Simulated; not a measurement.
A relaxed cell of Si2Ge is given with its symmetry left out. The cell was found from a proposed guess, not taken from experiment.

Method: DFT PBE, scalar-relativistic, plane waves, PAW. Cutoff 420 eV, Γ-centred mesh, Gaussian smearing, no spin polarisation.

```xyz
6
Lattice="-1.9636 1.9636 8.3309 1.9636 -1.9636 8.3309 1.9636 1.9636 -8.3309" Properties=species:S:1:pos:R:3 pbc="T T T"
Si    1.9636    0.0000    1.4132
Si    1.9636    0.0000    6.9177
Si    0.0000    0.0000   11.0832
Si    0.0000    0.0000    5.5787
Ge    0.0000    0.0000    0.0000
Ge    0.0000    1.9636    4.1655
```

Formation energies are uncorrected and refer to the elements' standard structures at the same level.

Question: Find its symmetry and describe it.

Answer: I4_1/amd (No. 141), with Si and Ge ordered on diamond sites. Conventional cell: a = 3.927 Å, c = 16.662 Å. Around Si lie 2 Si at 2.38 Å and 2 Ge at 2.42 Å; Ge has 4 Si at 2.42 Å.

Question: What is its formation energy per atom?

Answer: +0.016 eV/atom. The formation energy is too near zero to say whether this cell lies below the elements.

Question: Is it a metal?

Answer: No, the gap on the 12×12×12 mesh is 0.49 eV.

The last run used a 12×12×12 mesh for its 6-atom cell and Gaussian smearing of 0.02 eV. Kohn–Sham gaps at this level usually fall short of measured ones. Symmetry constrained the relaxation, so the result can be a saddle point.

Of two of the runs behind this (PBE cell relaxation; inputs of 6 atoms), the shorter needed 10 s of wall time and the longer 65 s, on one thread of Intel Xeon 6975P-C (Granite Rapids). Launch command: `dft run input.yaml --threads 1 --pin off --max-ram 2560MiB --backend cpu --events-out ev --progress --plain --runs-dir out`. The hosts were shared with other jobs. The program was a development build.
